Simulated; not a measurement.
**ThNCl (PbFCl-type structure)**

Computed with an electronic-structure code (plane waves, PAW, 420 eV cutoff): PBE, scalar-relativistic, no spin polarisation, 6×6×4 k-mesh, Gaussian smearing of 0.05 eV; PAW files: the program's generated set soft_2.

```
Th N Cl
1.0
     4.09455    0.00000    0.00000
     0.00000    4.09455    0.00000
     0.00000    0.00000    7.04941
Th N Cl
2 2 2
Direct
  0.50000 0.00000 0.16377
  0.00000 0.50000 0.83623
  0.00000 0.00000 0.00000
  0.50000 0.50000 0.00000
  0.50000 0.00000 0.62306
  0.00000 0.50000 0.37694
```

This is a trial structure made by placing the elements on a prototype's sites, so it needn't be the stable form.

At this volume the pressure is -0.07 GPa.

Elastic constants come from the stress of slightly strained cells with relaxed atoms, in GPa, Voigt order xx, yy, zz, yz, xz, xy in the Cartesian frame of the vectors above.

```
172.0  54.9  54.9   0.0   0.0   0.0
 54.9 172.0  54.9   0.0   0.0   0.0
 54.9  54.9  82.7   0.0   0.0   0.0
  0.0   0.0   0.0  25.2   0.0   0.0
  0.0   0.0   0.0   0.0  25.2   0.0
  0.0   0.0   0.0   0.0   0.0  81.9
```

Task: Work out the Voigt, Reuss and Hill moduli.

Result: Voigt: K = (C11 + C22 + C33 + 2(C12 + C13 + C23))/9 = 84 GPa, G = (C11 + C22 + C33 − C12 − C13 − C23 + 3(C44 + C55 + C66))/15 = 44 GPa. Reuss, from the compliances S = C⁻¹: K = 74 GPa, G = 34 GPa. Hill means: K = 79 GPa, G = 39 GPa.

Task: And Young's modulus, Poisson's ratio, Pugh's ratio and the anisotropy?

Result: E = 9KG/(3K + G) = 100 GPa, ν = (3K − 2G)/(6K + 2G) = 0.29, K/G = 2.03 (over the 1.75 that Pugh's rule, made for metals, takes as the line between brittle and ductile), universal anisotropy index 5G_V/G_R + K_V/K_R − 6 = 1.7. The eigenvalues of C are 25, 25, 49, 82, 117, 261 GPa, all positive.

Task: What sound velocities and Debye temperature follow for a polycrystal?

Result: With a density of 7.910 g/cm³ (mean mass 93.8 u, 19.70 Å³/atom), K = 78.9 and G = 38.8 GPa from the unrounded constants, v_l = √((K + 4G/3)/ρ) = 4060 m/s and v_t = √(G/ρ) = 2220 m/s. The mean [(1/v_l³ + 2/v_t³)/3]^(−1/3) is 2470 m/s, and θ_D = (ħ/k_B)(6π²/V)^(1/3) v_m ≈ 270 K, with V the volume an atom. This is the low-temperature, elastic estimate.

 Spin–orbit coupling, which matters for such heavy elements, is left out.

Wall times with 6 atoms in the input: PBE single point, 18 s; PBE elastic-constant run, 2 min. They ran on 4 threads (processor not recorded). The times give a sense of scale, and aren't a controlled comparison. The program was a development build.
